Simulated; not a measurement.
Level of theory: DFT PBE, scalar-relativistic, plane waves, PAW. Settings: cutoff 420 eV, Γ-centred meshes spaced at most about 0.3 Å⁻¹, and about 0.25 Å⁻¹ or finer for metals (2π included), Gaussian smearing. No spin polarisation.

Temperature and zero-point effects are left out.

Two forms of CuSn₃ were relaxed alike.

A.

```
Cu Sn
1.0
    -2.31341    2.31341    4.46766
     2.31341   -2.31341    4.46766
     2.31341    2.31341   -4.46766
Cu Sn
1 3
Cartesian
  0.0000 0.0000 0.0000
  0.0000 2.3134 2.2338
  2.3134 0.0000 2.2338
  0.0000 0.0000 4.4677
```

B.

```
Cu Sn
1.0
     3.41350    0.00000    0.00000
    -1.70675    2.95618    0.00000
     0.00000    0.00000    9.55034
Cu Sn
1 3
Direct
  0.00000 0.00000 0.00000
  0.00000 0.00000 0.50000
  0.33333 0.66667 0.20422
  0.33333 0.66667 0.79578
```

Question: Which form is favoured at zero pressure, and by what margin per atom?

Answer: B is lower, by 97 meV/atom. A has the TiAl3 (D0_22) type, space group I4/mmm (No. 139), 23.9 Å³/atom and no gap on its mesh; B has Cu and Sn ordered on hcp sites, space group P-6m2 (No. 187), 24.1 Å³/atom and no gap. Counting all near atoms (those within 1.25 times the shortest distance at each site; a plus sign parts nearer from farther groups; a slash parts the counts of unlike sites), A has Cu 12, Sn 12 and B has Cu 6+6, Sn 12/3+9. Even the lower one lies +0.13 eV/atom against the reference forms of the elements (uncorrected), so neither is stable at this level. Origin: A, reached from a Materials Project cell; B, invented. The lowest form computed isn't among them: it has space group P4/mmm (No. 123), 23.4 Å³/atom and lies 26 meV/atom below the best shown.

Cells relaxed within their symmetry can be saddle points. Some types were kept out of the candidates beforehand, so the set may lack a known form.
